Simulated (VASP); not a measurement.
Crystal: PW.

```
CELL_PARAMETERS angstrom
2.82256 0.00000 0.00000
0.00000 2.82256 0.00000
0.00000 0.00000 3.69958
ATOMIC_POSITIONS crystal
P 0.50000 0.50000 0.50000
W 0.00000 0.00000 0.00000
```

The cell was built by a generator and needn't be a form met in nature.

* Program: VASP 6.6.1
* Task: relaxation of cell and atoms
* Functional: PBE
* Potentials or basis: VASP PAW PBE potentials, release 64 (P, W_sv)
* Cutoff: 600 eV
* k mesh: 6 × 6 × 6
* Occupations: gaussian, width 0.1 eV
* Spin: no spin polarisation

At the start: pressure -8.0 GPa; volume 14.74 Å³/atom.

How do energy, volume and symmetry change on relaxing?

Over 10 steps the energy falls by 591.9 meV/atom and the volume is 13.74 Å³/atom (-6.7 %); space group Pm-3m (No. 221, to 0.05 Å).

The path:
```csv
step,energy change (eV),largest force (eV/Å),pressure (GPa),volume (Å³)
1,0.0000,0.0000,-7.97,29.47
2,-1.0358,0.0000,15.44,26.11
3,-1.0449,0.0000,18.46,25.84
4,-0.9110,0.0000,-10.70,29.05
5,-1.1773,0.0000,3.51,27.13
6,-1.1773,0.0000,3.17,27.17
7,-1.1814,0.0000,-2.17,27.74
8,-1.1838,0.0000,-0.35,27.53
9,-1.1838,0.0000,-0.40,27.53
10,-1.1838,0.0000,0.00,27.49
```

Final structure:
```
CELL_PARAMETERS angstrom
3.01602 0.00000 0.00000
0.00000 3.01602 0.00000
0.00000 0.00000 3.02159
ATOMIC_POSITIONS crystal
P 0.50000 0.50000 0.50000
W 0.00000 0.00000 0.00000
```

Caveat: the k mesh is coarse (spacing up to 0.37 Å⁻¹), so the values aren't converged.

The PBE cell relaxation behind this (2 atoms in its input) took 43 s (wall time) on one MPI rank of Intel Xeon 6975P-C (Granite Rapids). The command was `mpirun -np 1 vasp_std > vasp.out`. The host was shared, so the time is rough.
